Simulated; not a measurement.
# CaBr2: a single-point run

Aim: a sound single-point run of CaBr2. The structure is shown as the input types it. The cell is built on a prototype (rutile) and needn't be the phase found in nature.

Computed with an electronic-structure code (density functional or hybrid calculation with the settings of its input, plane waves (as first typed), unless a step's input says otherwise).

1 further run of the same task is left out (for a known fault of the program).

## Step 1: The system as given

It takes space group P4_2/mnm (No. 136, tetragonal). The conventional cell has a = 6.810 Å, b = 6.810 Å, c = 4.359 Å, α = 90.00°, β = 90.00°, γ = 90.00°. Around Ca (site symmetry mmm) lie 6 Br at 2.90 to 2.91 Å. Br (site symmetry m2m) has 3 Ca at 2.90 to 2.91 Å as nearest neighbours.

Structure file:

```
CELL_PARAMETERS angstrom
6.81033 0.00000 0.00000
0.00000 6.81033 0.00000
0.00000 0.00000 4.35861
ATOMIC_POSITIONS crystal
Ca 0.00000 0.00000 0.00000
Ca 0.50000 0.50000 0.50000
Br 0.30189 0.30189 0.00000
Br 0.19811 0.80189 0.50000
Br 0.80189 0.19811 0.50000
Br 0.69811 0.69811 0.00000
```

## Step 2: The calculation

File input.yaml:

```yaml
crystal:
  lattice:
    - [6.8103342459, 0.0, 0.0]
    - [0.0, 6.8103342459, 0.0]
    - [0.0, 0.0, 4.3586100014]
  atoms:
    - { symbol: Ca, position: [0.0, 0.0, 0.0] }
    - { symbol: Ca, position: [0.5, 0.5, 0.5] }
    - { symbol: Br, position: [0.3018876901, 0.3018876901, 0.0] }
    - { symbol: Br, position: [0.1981123099, 0.8018876901, 0.5] }
    - { symbol: Br, position: [0.8018876901, 0.1981123099, 0.5] }
    - { symbol: Br, position: [0.6981123099, 0.6981123099, 0.0] }
kpoints:
  mp_grid: { grid: [4, 4, 4] }
hamiltonian:
  xc: pbe
scf:
  occupations: { method: fixed }
  n_extra_bands: 5
  mixing: { beta: 0.005 }
  max_iter: 77
output:
  forces: true
  stress: true
  eigenvalues: true
```

Started as:

```
> dft run input.yaml --threads 4 --pin off --max-ram 4608MiB --backend cpu --events-out ev --progress --plain --runs-dir out
```

Q: Will this input give a usable result? If not, why, and what should change?

The run converged and reported no error. That alone doesn't make the input a sound one.

Look at the input: scf.mixing.beta is 0.005. The risk: mixing too weak. Here it converged all the same; such a setting changes the road, not the converged state.

Run again and compare: delete scf.mixing.beta (the default then holds).

Run times: of two timed runs behind this (inputs of 6 atoms), the shorter took 4 s of wall time and the longer 4.7 s, on 4 threads of Arm Neoverse N1. Among them: PBE single point, 4 s. The hosts were shared, and the program was a development build.
